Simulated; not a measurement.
# NaTaN2: the cost of one run

Program: an electronic-structure code. Level of theory: DFT PBE, scalar-relativistic, plane waves, PAW. These are calculated values, not measurements.

**1. The starting structure**

The structure is trigonal, space group R-3m (No. 166). The conventional cell has a = 3.125 Å, b = 3.125 Å, c = 16.896 Å, α = 90.00°, β = 90.00°, γ = 120.00°. Na (site symmetry -3m) is surrounded by 6 N at 2.50 Å. Around Ta (site symmetry -3m) lie 6 N at 2.11 Å. Around N (site symmetry 3m) lie 3 Ta at 2.11 Å and 3 Na at 2.50 Å.

As a file:

```
CELL_PARAMETERS angstrom
1.56231 0.90200 5.63193
-1.56231 0.90200 5.63193
0.00000 -1.80401 5.63193
ATOMIC_POSITIONS crystal
Na 0.50000 0.50000 0.50000
Ta 0.00000 0.00000 0.00000
N 0.73118 0.73118 0.73118
N 0.26882 0.26882 0.26882
```

The structure comes from the Materials Project (structure only).

**2. A change within the space group**

What differs from the listed cell: strain xx, yy, zz, yz, xz, xy = +2.2, +2.2, -0.8, +0.0, +0.0, +0.0 %; atoms moved by 0.10 Å root mean square, at most 0.14 Å.

Input file input.yaml:

```yaml
crystal:
  lattice:
    - [1.5972787791, 0.9221893331, 5.5890149466]
    - [-1.5972787791, 0.9221893331, 5.5890149466]
    - [0.0, -1.8443786663, 5.5890149466]
  atoms:
    - { symbol: Na, position: [0.5, 0.5, 0.5] }
    - { symbol: Ta, position: [0.0, 0.0, 0.0] }
    - { symbol: "N", position: [0.7395490223, 0.7395490223, 0.7395490223] }
    - { symbol: "N", position: [0.2604509777, 0.2604509777, 0.2604509777] }
basis:
  ecutwfc: 420
kpoints:
  mp_grid: { grid: [12, 12, 12] }
hamiltonian:
  xc: pbe
scf:
  occupations: { method: gaussian, width: 0.02 }
output:
  forces: true
  stress: true
  eigenvalues: true
```

**Question.** How long does this run take on 1 thread of an x86-64 CPU, shared host, and how much memory does it need?

About 7.5 s, with a peak of 0.49 GiB.
